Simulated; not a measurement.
# SiTe2: the cell at several levels of theory

Aim: relax SiTe2 built on the 3R-MoS2 prototype with PBE-D3(BJ) and r2SCAN+rVV10 and see how far the functionals disagree on the cell. This is a trial cell built on a prototype, not taken from a measured structure, and it needn't be the compound's ground state.

Code: an electronic-structure code. PAW datasets, plane waves, zero pressure. No spin polarisation. The prototype was imposed, so other structures may be more stable.

### Step 1. The structure to begin with

This is the cell as the run starts from it, not yet at rest; its lengths are not the crystal's.

It is trigonal, R3m (No. 160); conventional cell a = 3.359 Å, c = 18.939 Å, 20.56 Å³ an atom. Si has 6 Te at 2.54 Å; Te has 3 Si at 2.54 Å.

As a file:

```cif
data_structure
_symmetry_space_group_name_H-M 'R3m:H'
_symmetry_Int_Tables_number 160
_cell_length_a 3.3592
_cell_length_b 3.3592
_cell_length_c 18.9385
_cell_angle_alpha 90.000
_cell_angle_beta 90.000
_cell_angle_gamma 120.000
_cell_volume 185.08
loop_
_atom_site_label
_atom_site_type_symbol
_atom_site_symmetry_multiplicity
_atom_site_Wyckoff_symbol
_atom_site_fract_x
_atom_site_fract_y
_atom_site_fract_z
_atom_site_occupancy
Si1 Si 3 a 0.00000 0.00000 0.00000 1
Te1 Te 3 a 0.33333 0.66667 0.08659 1
Te2 Te 3 a 0.00000 0.00000 0.24674 1
```

### Step 2. Relaxation with PBE-D3(BJ)

The input, input.yaml:

```yaml
crystal:
  lattice:
    - [1.6796004, 0.9697177431, 6.3128496]
    - [-1.6796004, 0.9697177431, 6.3128496]
    - [0.0, -1.9394354861, 6.3128496]
  atoms:
    - { symbol: Si, position: [0.0, 0.0, 0.0] }
    - { symbol: Te, position: [0.4199252268, 0.4199252268, 0.4199252268] }
    - { symbol: Te, position: [0.2467414399, 0.2467414399, 0.2467414399] }
kpoints:
  mp_grid: { grid: [8, 8, 8] }
hamiltonian:
  xc: pbe
  dispersion: d3bj
scf:
  occupations: { method: fermi_dirac, width: 0.02 }
relax:
  f_tol: 0.005
  cell: {}
```

Started as:

```sh
$ dft run input.yaml --threads 2 --pin off --max-ram 2211MiB --backend cpu --events-out ev --progress --plain --runs-dir out
```

The log of the run:

```text
Warning: RAYON_NUM_THREADS=2 ignored (pool sized by the plan → 2); use --threads N
basis.fft_grid_basis auto: the FFT boxes are laid along the combinations [[1, 0, -1], [0, 1, -1], [0, 0, 1]] of the cell's own vectors, 3.359, 3.359 and 6.604 Å long. The dense box has 24×24×45 points. Along the cell's own vectors, as sized, it would have 45×45×45, 3.52 times as many. Of the 6 symmetry operations that the crystal satisfies within crystal.symmetry.tolerance (time reversal apart; of a slab, those that keep its plane) the dense box along the cell's own vectors carries 6, and the one as laid loses 4 of those. basis.fft_grid_basis: typed keeps the cell's own vectors: state it where this run's energies or levels are differenced outside the engine with another run's, or held beside a run that keeps those vectors.
Engine: dft, aarch64-unknown-linux-gnu
Pseudopotentials: kind: paw
Pseudopotential: Si, paw, valence charge 4, recommended cutoff 420 eV (normal), Si.paw
Pseudopotential: Te, paw, valence charge 16, recommended cutoff 420 eV (normal), Te.paw
Functional definition: PBE
  parameter kappa = 0.804
  parameter beta = 0.06672455060314922
  exchange = pbe_x(kappa = kappa, mu = beta*pi^2/3)
  correlation = pbe_c(beta = beta)
Crystal: 3 atoms, lattice volume = 61.692 Å³
Basis set: ecut = 420 eV, 1221 PW (Γ), FFT grids on a1−a3, a2−a3, a3, exchange–correlation on 48×48×90 points (8 copies of the dense FFT grid, shifted against one another)
Bands: 22, of which v1, the nominal top of the filled ones, is band 18 counted from 1 (17 counted from 0)
Symmetry: 6 space group operations
Space group: R3m (ITA 160), of the structure as read, at distance tolerance 4.0e-5 Å
k-points: 65 of 512 (time reversal used)
Non-local potential: Si, projectors of the file, l = 0: 2, l = 1: 2, l = 2: 2
Non-local potential: Te, projectors of the file, l = 0: 2, l = 1: 2, l = 2: 2, l = 3: 2
PAW form: soft (Blöchl's): semilocal exchange-correlation on the pseudo side does not see the compensation charge
PAW one-centre angular grid: Si, 110 points (default); XC on 64 Gauss nodes
PAW one-centre angular grid: Te, 590 points (default); XC on 64 Gauss nodes
Initial density: superposition of atomic densities (neutral atoms: chi_scale 0, normalization atom), corrected by the library's trained network
Initial wavefunctions: pseudopotential atomic-orbital guess
Functional: x = pbe(κ = 0.804, μ = 0.2195149727645171), c = pbe(β = 0.06672455060314922)
SCF iter   1: F=—  HF=-14595.020763 eV  |F-HF|=—  |Δ(HF+E_count)|=         —  Δρ=4.25e-3  dr2=2.62e-2  ethr=1.77e-3  ⟨swp⟩=6.8  Hψ=7404  notcnv=0
preconditioner: auto → Kerker (q_TF=auto, 2.494 Å⁻¹)  [metal: Δε(μ)=0.014 eV  Ē_g=9.439 eV  σ=0.020 eV  W_gap=0.17  n_scr=16 (ndim 8)  ℏωp=18.9 eV  f_vac=0.000  D(μ)=3.75/eV (n_scr^D=36)]
SCF iter   2: F=—  HF=-14595.017773 eV  |F-HF|=—  |Δ(HF+E_count)|=   2.99e-3  Δρ=2.57e-3  dr2=1.02e-2  ethr=7.27e-5  ⟨swp⟩=2.3  Hψ=2206  notcnv=0  defer=13
SCF iter   3: F=—  HF=-14595.016491 eV  |F-HF|=—  |Δ(HF+E_count)|=   1.28e-3  Δρ=6.50e-4  dr2=9.43e-4  ethr=2.84e-5  ⟨swp⟩=2.0  Hψ=1932  notcnv=0  defer=13
SCF iter   4: F=—  HF=-14595.016312 eV  |F-HF|=—  |Δ(HF+E_count)|=   1.80e-4  Δρ=3.24e-4  dr2=1.31e-4  ethr=2.62e-6  ⟨swp⟩=2.1  Hψ=1734  notcnv=0  defer=13
SCF iter   5: F=—  HF=-14595.016308 eV  |F-HF|=—  |Δ(HF+E_count)|=   3.56e-6  Δρ=9.70e-5  dr2=5.97e-6  ethr=3.64e-7  ⟨swp⟩=2.0  Hψ=1800  notcnv=0  defer=13
SCF iter   6: F=—  HF=-14595.016309 eV  |F-HF|=—  |Δ(HF+E_count)|=   7.99e-7  Δρ=1.89e-5  dr2=4.33e-7  ethr=1.66e-8  ⟨swp⟩=2.1  Hψ=2578  notcnv=0  defer=13
SCF iter   7: F=-14595.016309 eV  HF=-14595.016309 eV  |F-HF|=1.02e-8  |Δ(HF+E_count)|=   1.04e-7  Δρ=6.26e-6  dr2=3.56e-8  ethr=2.78e-10  ⟨swp⟩=5.0  Hψ=4763  notcnv=0
SCF 1 converged in 7 iterations: F = -14595.016309 eV  dr2 = 3.56e-8
relax step   1: F+E_penalty+E_count = -14595.01630904 eV  Δ(F+E_penalty+E_count) = +0.000e0 eV  max|allowed force component| = 3.026e0 eV/Å  Δτ_max = 0.0000 Å  P = +25.113 GPa  Ω = 61.692 Å³  (7 SCF iters, dr2 threshold 1.00e-7 eV, accepted)
Crystal: 3 atoms, lattice volume = 70.914 Å³
Basis set: ecut = 420 eV, 1385 PW (Γ), FFT grids on a1−a3, a2−a3, a3, exchange–correlation on 48×48×90 points (8 copies of the dense FFT grid, shifted against one another)
Initial density: handed on by an earlier stage of this run
Initial wavefunctions: those handed on with the density
iter 1 solved again at ethr=7.03e-4 eV; its pass at ethr=3.10e-3 eV (dr2=2.53e-1 eV) is discarded
SCF iter   1: F=—  HF=-14596.120510 eV  |F-HF|=—  |Δ(HF+E_count)|=         —  Δρ=1.27e-2  dr2=2.58e-1  ethr=7.03e-4  ⟨swp⟩=1.0  Hψ=10163  notcnv=0
preconditioner: auto → Kerker (q_TF=auto, 2.437 Å⁻¹)  [metal: Δε(μ)=0.018 eV  Ē_g=8.434 eV  σ=0.020 eV  W_gap=0.22  n_scr=22 (ndim 8)  ℏωp=17.6 eV  f_vac=0.000  D(μ)=2.90/eV (n_scr^D=28)]
SCF iter   2: F=—  HF=-14596.093956 eV  |F-HF|=—  |Δ(HF+E_count)|=   2.66e-2  Δρ=7.62e-3  dr2=8.81e-2  ethr=7.03e-4  ⟨swp⟩=2.0  Hψ=1650  notcnv=0
SCF iter   3: F=—  HF=-14596.083931 eV  |F-HF|=—  |Δ(HF+E_count)|=   1.00e-2  Δρ=1.38e-3  dr2=1.91e-3  ethr=2.45e-4  ⟨swp⟩=2.4  Hψ=2007  notcnv=0
SCF iter   4: F=—  HF=-14596.084064 eV  |F-HF|=—  |Δ(HF+E_count)|=   1.33e-4  Δρ=3.31e-4  dr2=1.16e-4  ethr=5.31e-6  ⟨swp⟩=2.0  Hψ=2213  notcnv=0
SCF iter   5: F=—  HF=-14596.084077 eV  |F-HF|=—  |Δ(HF+E_count)|=   1.23e-5  Δρ=1.11e-4  dr2=1.04e-5  ethr=3.23e-7  ⟨swp⟩=3.0  Hψ=2586  notcnv=0
SCF iter   6: F=—  HF=-14596.084082 eV  |F-HF|=—  |Δ(HF+E_count)|=   4.90e-6  Δρ=3.33e-5  dr2=1.01e-6  ethr=2.88e-8  ⟨swp⟩=2.9  Hψ=2584  notcnv=0
SCF iter   7: F=-14596.084082 eV  HF=-14596.084082 eV  |F-HF|=6.80e-9  |Δ(HF+E_count)|=   4.58e-7  Δρ=9.89e-6  dr2=1.25e-7  ethr=8.33e-10  ⟨swp⟩=5.0  Hψ=4727  notcnv=0
SCF 2 converged in 7 iterations: F = -14596.084082 eV  dr2 = 1.25e-7
relax step   2: F+E_penalty+E_count = -14596.08408202 eV  Δ(F+E_penalty+E_count) = -1.068e0 eV  max|allowed force component| = 1.860e-1 eV/Å  Δτ_max = 0.1626 Å  P = +2.469 GPa  Ω = 70.914 Å³  energy of the carried Pulay correction = -2.135e-3 eV  (7 SCF iters, dr2 threshold 3.00e-7 eV, accepted)
Crystal: 3 atoms, lattice volume = 79.599 Å³
Basis set: ecut = 420 eV, 1547 PW (Γ), FFT grids on a1−a3, a2−a3, a3, exchange–correlation on 48×48×90 points (8 copies of the dense FFT grid, shifted against one another)
iter 1 solved again at ethr=2.87e-4 eV; its pass at ethr=3.10e-3 eV (dr2=1.03e-1 eV) is discarded
SCF iter   1: F=—  HF=-14596.118317 eV  |F-HF|=—  |Δ(HF+E_count)|=         —  Δρ=5.92e-3  dr2=1.04e-1  ethr=2.87e-4  ⟨swp⟩=1.0  Hψ=9802  notcnv=0
preconditioner: auto → Kerker (q_TF=auto, 2.390 Å⁻¹)  [metal: Δε(μ)=0.022 eV  Ē_g=8.128 eV  σ=0.020 eV  W_gap=0.26  n_scr=22 (ndim 8)  ℏωp=16.6 eV  f_vac=0.004  D(μ)=3.18/eV (n_scr^D=28)]
SCF iter   2: F=—  HF=-14596.105846 eV  |F-HF|=—  |Δ(HF+E_count)|=   1.25e-2  Δρ=3.41e-3  dr2=3.69e-2  ethr=2.87e-4  ⟨swp⟩=2.0  Hψ=1682  notcnv=0
SCF iter   3: F=—  HF=-14596.100044 eV  |F-HF|=—  |Δ(HF+E_count)|=   5.80e-3  Δρ=8.19e-4  dr2=1.75e-3  ethr=1.02e-4  ⟨swp⟩=2.6  Hψ=2051  notcnv=0
SCF iter   4: F=—  HF=-14596.099903 eV  |F-HF|=—  |Δ(HF+E_count)|=   1.41e-4  Δρ=3.42e-4  dr2=3.30e-4  ethr=4.85e-6  ⟨swp⟩=2.5  Hψ=2296  notcnv=0
SCF iter   5: F=—  HF=-14596.099878 eV  |F-HF|=—  |Δ(HF+E_count)|=   2.53e-5  Δρ=1.27e-4  dr2=4.55e-5  ethr=9.18e-7  ⟨swp⟩=2.5  Hψ=2220  notcnv=0
SCF iter   6: F=—  HF=-14596.099889 eV  |F-HF|=—  |Δ(HF+E_count)|=   1.11e-5  Δρ=3.72e-5  dr2=1.48e-6  ethr=1.26e-7  ⟨swp⟩=2.0  Hψ=1789  notcnv=0
SCF iter   7: F=-14596.099890 eV  HF=-14596.099890 eV  |F-HF|=4.52e-8  |Δ(HF+E_count)|=   7.62e-7  Δρ=1.25e-5  dr2=1.87e-7  ethr=8.33e-10  ⟨swp⟩=5.0  Hψ=5484  notcnv=0
SCF 3 converged in 7 iterations: F = -14596.099890 eV  dr2 = 1.87e-7
relax step   3: F+E_penalty+E_count = -14596.09988980 eV  Δ(F+E_penalty+E_count) = -1.581e-2 eV  max|allowed force component| = 2.860e-1 eV/Å  Δτ_max = 0.1489 Å  P = -0.846 GPa  Ω = 79.599 Å³  energy of the carried Pulay correction = -3.893e-3 eV  (7 SCF iters, dr2 threshold 3.00e-7 eV, accepted)
[... from here on, the SCF cycles and remarks between the steps are left out ...]
relax step   4: F+E_penalty+E_count = -14596.12426770 eV  Δ(F+E_penalty+E_count) = -2.438e-2 eV  max|allowed force component| = 1.841e-2 eV/Å  Δτ_max = 0.0690 Å  P = -0.063 GPa  Ω = 76.067 Å³  energy of the carried Pulay correction = -3.204e-3 eV  (6 SCF iters, dr2 threshold 3.00e-7 eV, accepted)
relax step   5: F+E_penalty+E_count = -14596.13116505 eV  Δ(F+E_penalty+E_count) = -6.897e-3 eV  max|allowed force component| = 3.829e-2 eV/Å  Δτ_max = 0.0065 Å  P = -0.045 GPa  Ω = 75.909 Å³  energy of the carried Pulay correction = -3.172e-3 eV  (5 SCF iters, dr2 threshold 3.00e-7 eV, accepted)
relax step   6: F+E_penalty+E_count = -14596.17448422 eV  Δ(F+E_penalty+E_count) = -4.332e-2 eV  max|allowed force component| = 1.046e-1 eV/Å  Δτ_max = 0.0278 Å  P = +0.028 GPa  Ω = 75.167 Å³  energy of the carried Pulay correction = -3.023e-3 eV  (6 SCF iters, dr2 threshold 3.00e-7 eV, accepted)
relax step   7: F+E_penalty+E_count = -14596.24400652 eV  Δ(F+E_penalty+E_count) = -6.952e-2 eV  max|allowed force component| = 3.100e-1 eV/Å  Δτ_max = 0.0447 Å  P = +0.751 GPa  Ω = 74.205 Å³  energy of the carried Pulay correction = -2.827e-3 eV  (5 SCF iters, dr2 threshold 3.00e-7 eV, accepted)
relax step   8: F+E_penalty+E_count = -14596.24679463 eV  Δ(F+E_penalty+E_count) = -2.788e-3 eV  max|allowed force component| = 1.930e-1 eV/Å  Δτ_max = 0.0823 Å  P = +2.223 GPa  Ω = 72.761 Å³  energy of the carried Pulay correction = -2.527e-3 eV  (6 SCF iters, dr2 threshold 3.00e-7 eV, accepted)
relax step   9: F+E_penalty+E_count = -14596.26843483 eV  Δ(F+E_penalty+E_count) = -2.164e-2 eV  max|allowed force component| = 1.218e-1 eV/Å  Δτ_max = 0.0420 Å  P = +0.044 GPa  Ω = 75.091 Å³  energy of the carried Pulay correction = -3.008e-3 eV  (6 SCF iters, dr2 threshold 3.00e-7 eV, accepted)
relax step  10: F+E_penalty+E_count = -14596.26991663 eV  Δ(F+E_penalty+E_count) = -1.482e-3 eV  max|allowed force component| = 2.911e-2 eV/Å  Δτ_max = 0.0146 Å  P = -0.027 GPa  Ω = 75.091 Å³  energy of the carried Pulay correction = -3.008e-3 eV  (5 SCF iters, dr2 threshold 3.00e-7 eV, accepted)
relax step  11: F+E_penalty+E_count = -14596.27005246 eV  Δ(F+E_penalty+E_count) = -1.358e-4 eV  max|allowed force component| = 1.981e-3 eV/Å  Δτ_max = 0.0042 Å  P = -0.005 GPa  Ω = 75.065 Å³  energy of the carried Pulay correction = -3.002e-3 eV  (4 SCF iters, dr2 threshold 5.29e-8 eV, accepted)
relax step  12: F+E_penalty+E_count = -14596.27980286 eV  Δ(F+E_penalty+E_count) = -9.750e-3 eV  max|allowed force component| = 1.639e-3 eV/Å  Δτ_max = 0.0000 Å  P = +0.229 GPa  Ω = 75.065 Å³  stress off target by 3.14e-1 GPa  SCF on the basis re-selected at this cell (its energy is not comparable with the rows above)  (7 SCF iters)
relax step  13: F+E_penalty+E_count = -14596.28015633 eV  Δ(F+E_penalty+E_count) = -3.535e-4 eV  max|allowed force component| = 3.829e-3 eV/Å  Δτ_max = 0.0016 Å  P = +0.024 GPa  Ω = 75.370 Å³  energy of the carried Pulay correction = -5.385e-5 eV  (4 SCF iters, dr2 threshold 2.47e-7 eV, accepted)
iter 1 solved again at ethr=4.33e-7 eV; its pass at ethr=3.10e-3 eV (dr2=1.56e-4 eV) is discarded
SCF iter   1: F=—  HF=-14596.280185 eV  |F-HF|=—  |Δ(HF+E_count)|=         —  Δρ=5.55e-5  dr2=1.04e-7  ethr=4.33e-7  ⟨swp⟩=3.0  Hψ=10998  notcnv=0
eigensolver tolerance schedule: the retry pair's looser diagonalisation over-reported the residual by 1500.52 of it (diagonalisation noise at 0.26 of the residual, at the tolerance the schedule requests for it); recorded, not acted on — ethr = c·dr2/N_el stays at c = 1.0e-1
preconditioner: auto → Kerker (q_TF=auto, 2.412 Å⁻¹)  [metal: Δε(μ)=0.026 eV  Ē_g=8.180 eV  σ=0.020 eV  W_gap=0.32  n_scr=22 (ndim 8)  ℏωp=17.1 eV  f_vac=0.000  D(μ)=1.38/eV (n_scr^D=2)]
SCF iter   2: F=—  HF=-14596.280201 eV  |F-HF|=—  |Δ(HF+E_count)|=   1.64e-5  Δρ=2.82e-5  dr2=4.20e-8  ethr=2.88e-10  ⟨swp⟩=2.4  Hψ=2661  notcnv=0
SCF iter   3: F=—  HF=-14596.280207 eV  |F-HF|=—  |Δ(HF+E_count)|=   6.07e-6  Δρ=2.43e-6  dr2=7.70e-9  ethr=1.17e-10  ⟨swp⟩=2.2  Hψ=1861  notcnv=0
SCF iter   4: F=—  HF=-14596.280207 eV  |F-HF|=—  |Δ(HF+E_count)|=   3.98e-9  Δρ=1.39e-6  dr2=1.00e-9  ethr=2.14e-11  ⟨swp⟩=2.0  Hψ=1758  notcnv=0
SCF iter   5: F=-14596.280207 eV  HF=-14596.280207 eV  |F-HF|=1.27e-11  |Δ(HF+E_count)|=   1.21e-8  Δρ=1.29e-7  dr2=1.67e-11  ethr=1.00e-12  ⟨swp⟩=5.3  Hψ=7594  notcnv=0
SCF 14 converged in 5 iterations: F = -14596.280207 eV  dr2 = 1.67e-11
relax step  14: F+E_penalty+E_count = -14596.28020732 eV  Δ(F+E_penalty+E_count) = -5.099e-5 eV  max|allowed force component| = 3.845e-3 eV/Å  Δτ_max = 0.0000 Å  P = +0.024 GPa  Ω = 75.370 Å³  stress off target by 3.76e-2 GPa  SCF on the basis re-selected at this cell (its energy is not comparable with the rows above)  (5 SCF iters)
basis re-selected at this cell: Δ(F+E_penalty+E_count) = -5.099e-5 eV, ΔP = -0.000 GPa vs the last step (what re-selecting the basis moved, of the pressure what is left beyond the Pulay correction that the steps carried, after the strain that the cell walked since its last selection, with what the two solves' SCF thresholds leave and, on support functions, any second-order correction that the steps lacked; it is no measure of the basis error at this ecutwfc). This SCF's stress stands 3.76e-2 GPa from its target on what of the cell is left free (relax.cell.stress_tol is 5.00e-2 GPa) and its largest allowed force component is 3.85e-3 eV/Å (relax.f_tol is 5.00e-3 eV/Å): within both
SCF converged after 5 iterations
Free energy (F): -14596.280207 eV
Harris-Foulkes:  -14596.280207 eV  (|F-HF|=1.27e-11)
Internal energy: -14596.278370 eV  (E = F + TS)
E sigma→0 (E₀):  -14596.279288 eV
Entropy (-TS):   -0.001838 eV (-0.613 meV/atom)
Fermi energy:    10.459516 eV
--- Per-component energies (eV) ---
  E_band       = -458.237548
  E_kinetic    = 401.221511
  E_local      = -2409.793182  (includes V_loc(G=0)·N_el)
  E_nonlocal   = -595.111281
  E_hartree    = 1581.176860
  E_xc         = -304.312059
  E_vxc        = -255.730285  (∫ρ·V_xc dr)
  E_paw        = -9836.409385  (= ΣΔE_a)
  E_vpaw       = -761.177607  (= ΣTr[D̂ρ^β])
  E_aug_tail   = -0.000392  (compensation charges beyond the density's cutoff)
  E_ewald      = -3431.683710
  E_disp       = -1.366732  (pairwise vdW)
  E_smearing   = -0.001838  (= −TS)
  E_closure    = 0.000000  (closes the sum)
  Σ components = -14596.280207   (vs F -14596.280207, Δ=0.00e0)
--- Forces (eV/Å), atoms counted from 1 ---
  atom   1  Si     0.00000000    -0.00000000    -0.00176719
  atom   2  Te    -0.00000000    -0.00000000    -0.00207854
  atom   3  Te     0.00000000     0.00000000     0.00384525
  max |Σ_I F_I| component: 4.80e-7 eV/Å
--- Stress (GPa, compression-positive) ---
        0.037620       0.000000       0.000000
        0.000000       0.037620      -0.000000
        0.000000      -0.000000      -0.003519
  P = ⅓ Tr σ = 0.0239 GPa (0.239 kbar)
--- Relaxed structure (12 steps of the walk, 12 accepted, 2 SCFs on fresh bases) ---
  F+E_penalty+E_count = -14596.28020732 eV   max|allowed force component| = 3.845e-3 eV/Å   (the final SCF, on the basis selected at the relaxed cell)
  cell:  # Å, volume = 75.3696 Å³
    - [1.905812364252958, 1.1003212815421768, 5.990258743439096]
    - [-1.905812364252958, 1.1003212815421768, 5.990258743439096]
    - [-2.919307452539146e-17, -2.2006425630369097, 5.990258743447812]
  atoms:
    - { symbol: Si, position: [-0.001075096953645346, -0.0010750969536453465, -0.001075096953645346] }
    - { symbol: Te, position: [0.43169444670458595, 0.431694446704586, 0.4316944467045859] }
    - { symbol: Te, position: [0.23604731694905953, 0.23604731694905953, 0.23604731694905948] }
```

Wall time 57 s (2 threads of Arm Neoverse V1, shared host); peak memory 0.44 GiB.

Ionic steps:

```csv
step,energy change (meV/atom),largest force (eV/Å),pressure (GPa),volume (Å³/atom)
1,0.0,3.0256,25.11,20.564
2,-355.9,0.1860,2.47,23.638
3,-361.2,0.2860,-0.85,26.533
4,-369.3,0.0184,-0.06,25.356
5,-371.6,0.0383,-0.04,25.303
6,-386.1,0.1046,0.03,25.056
7,-409.2,0.3100,0.75,24.735
8,-410.2,0.1930,2.22,24.254
9,-417.4,0.1218,0.04,25.030
10,-417.9,0.0291,-0.03,25.030
11,-417.9,0.0020,0.00,25.022
12,-421.2,0.0016,0.23,25.022
13,-421.3,0.0038,0.02,25.123
14,-421.3,0.0038,0.02,25.123
```

Step 12 solves the same cell on a plane-wave basis chosen anew, so the energy can jump there without a move.

The table lists every geometry solved, with passes on a fresh basis, whose energies don't compare exactly with the rows above.

|  | before | after | change |
| --- | --- | --- | --- |
| a (Å) | 3.359 | 3.812 | +13.47 % |
| c (Å) | 18.939 | 17.971 | -5.11 % |
| volume (Å³/atom) | 20.564 | 25.123 | +22.17 % |
| shortest distance (Å) | 2.540 | 2.799 | +10.19 % |
| space group | R3m | R3m | same |

[end of part 1 of 2]
